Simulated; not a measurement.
Relaxed sheet of Te₂Mo (a trial structure of the 1T type), cell area A = 10.277 Å²:

```xyz
3
Lattice="3.4449 0.0000 0.0000 -1.7224 2.9834 0.0000 0.0000 0.0000 32.0000" Properties=species:S:1:pos:R:3 pbc="T T F"
Mo    0.0000    0.0000   16.0000
Te    0.0000    1.9889   17.8774
Te    1.7224    0.9945   14.1226
```

These are results of an electronic-structure code, DFT PBE+D3(BJ), scalar-relativistic, plane waves, PAW, not measurements. Settings: cutoff 420 eV, Γ-centred mesh 12×12×1 on the computed 3-atom cell, Gaussian smearing of 0.10 eV; no spin polarisation. No periodic images along c.

Under biaxial strain, atoms relaxed, stress positive in compression; ΔE is the free energy at this smearing, of which the stress is the derivative:

```
strain (%)  σxx (N/m)  σyy (N/m)  ΔE (meV/cell) thickness (Å)
        -2      2.197      2.197          26.27          3.815
        +2     -1.654     -1.654          22.74          3.692
```

Question: Which in-plane elastic constants follow from the stresses?

Answer: With εxx = εyy = ε the tension along x is (C11 + C12)ε. The central difference gives C11 + C12 = (2.197 − (-1.654))/0.04 = 96.3 N/m and C22 + C12 = 96.3 N/m. The layer modulus for a change of area, (C11 + C22 + 2C12)/4, is 48.1 N/m.

Question: Do the energies agree?

Answer: The second difference [ΔE(−ε) + ΔE(+ε)]/(A·ε²) = (26.27 + 22.74) meV/(10.277 Å² × 0.0004) × 16.02 N/m per eV/Å² = 191.0 N/m should equal C11 + C22 + 2C12 = 192.5 N/m; they differ by 0.8 %, so the two routes agree. The stress in compression and in tension differ in size because of the third-order constants.

Question: The unstrained thickness between the outer atoms is 3.755 Å. How does it respond?

Answer: d ln t/dε = (3.692 − 3.815)/(3.755 × 0.04) = -0.82: the sheet thins as it is stretched, as its bonds turn towards the plane.

An atom lies near a switch of its D3 coefficient C6 between reference coordination numbers, so the dispersion energy changes steeply there and can make or shift the minimum.

The sheet resists biaxial strain through its covalent Mo d-Te p bonds, but part of the deformation is taken up by changes in bond angle. Perfectly rigid Mo-Te bonds in this geometry would make the sheet thin more strongly than the calculated -0.82, so the bonds must also lengthen under tension and shorten under compression. The larger stress and energy cost in compression may reflect the usual anharmonicity of these bonds, although a strain-dependent dispersion contribution could produce the same asymmetry.

The equal stresses along x and y follow from the trigonal symmetry of the undistorted layer and are no sign that real metallic MoTe₂ is elastically isotropic. Octahedral Mo(IV) is d², with a partly filled t2g manifold, and the 1T layer is well known to distort into 1T′, where metal-metal bonding forms zigzag chains. The three-atom cell excludes that pairing, so the layer modulus belongs to the constrained 1T structure and should not be carried over to the anisotropic 1T′ phase.

Wall-clock times with 3 atoms in the input, where recorded: PBE+D3(BJ) cell relaxation, 6.4 s on 2 threads of AMD EPYC 9R45 (Zen 5); PBE+D3(BJ) relaxation (5 runs), 2.1 to 2.8 min each on one thread of Intel Xeon at 2.5 GHz (Skylake/Cascade Lake). Launch command of the longest: `dft run input.yaml --threads 1 --pin off --max-ram 2560MiB --backend cpu --events-out ev --progress --plain --runs-dir out`. This isn't a like-for-like benchmark. The hosts were shared with other jobs. The program was a development build.
